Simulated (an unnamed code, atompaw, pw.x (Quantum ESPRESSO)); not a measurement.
**From atom to crystal: PAW (atompaw) potential for rhenium (Re)**

* Element: Re
* Generator: atompaw 4.2.0.5
* Type: PAW
* Functional: PBEsol
* Relativity: scalar-relativistic
* Frozen core: [Kr] 4d10 4f14
* Valence charge: 15
* Reference configuration: 5s2 5p6 5d5 6s2 6p0
* Partial waves: 5s (bound): rc 1.85 bohr; 6s (bound): rc 2.40 bohr; 5p (bound): rc 2.05 bohr; 6p (bound, empty): rc 2.40 bohr; 5d (bound): rc 2.40 bohr; 5d channel at 2.2 Ry: rc 2.40 bohr
* Local potential: bessel scheme, radius 2.15 bohr
* Core correction: smooth core density matched at 1.40 bohr
* Augmentation charge: sinc compensation charge, radius 2.30 bohr; PAW radius 2.40 bohr; waves and projectors: custom polynom2 7 10 vanderbiltortho

Crystal test: bcc Re in pw.x 7.5, no spin, 15³ k-points, Fermi–Dirac smearing 0.01 Ry, cutoffs 70/700 Ry. The reference is all-electron LAPW (unnamed code) with the same functional, mesh and smearing; V0 and B0 come from Birch–Murnaghan fits to the pressures at five volumes. Errors are pseudo minus all-electron; Δ is the rms difference of the E(V) curves that follow from these fits, minima aligned, over ±6 % about the mean V0. Mesh and smearing are coarse, so the numbers serve the comparison and aren't converged zero-temperature values; the lattice is a test structure that the element need not adopt.

```tsv
V (Å³/atom)	P all-electron (GPa)	P pseudo (GPa)
13.944	22.77	27.84
14.311	11.06	15.63
14.678	0.85	4.88
15.045	-8.06	-4.47
15.412	-15.82	-12.62
```

All-electron: a0 = 3.087 Å (V0 = 14.71 Å³/atom), B0 = 377.2 GPa.

Pseudopotential: mean pressure error (GPa): +4.09; a0 (Å): 3.098; a0 error (%): +0.35; B0 error (%): +0.2; Δ (meV/atom): 12.7.

At the middle volume, how do free energy and pressure move when the wave cutoff is lowered (ecutrho held at 700 Ry)?

```
cutoff (Ry)  shift of F (meV/atom)  shift of P (GPa)
         32                  +50.2             -1.65
         42                  +14.9             +0.07
         56                   +4.8             -0.23
```

The run at the middle volume (120 k-points, 8 iterations) took about 24 s on one core of a shared host (Intel(R) Xeon(R) Platinum 8488C, 96 threads, 744 GiB, load 41).
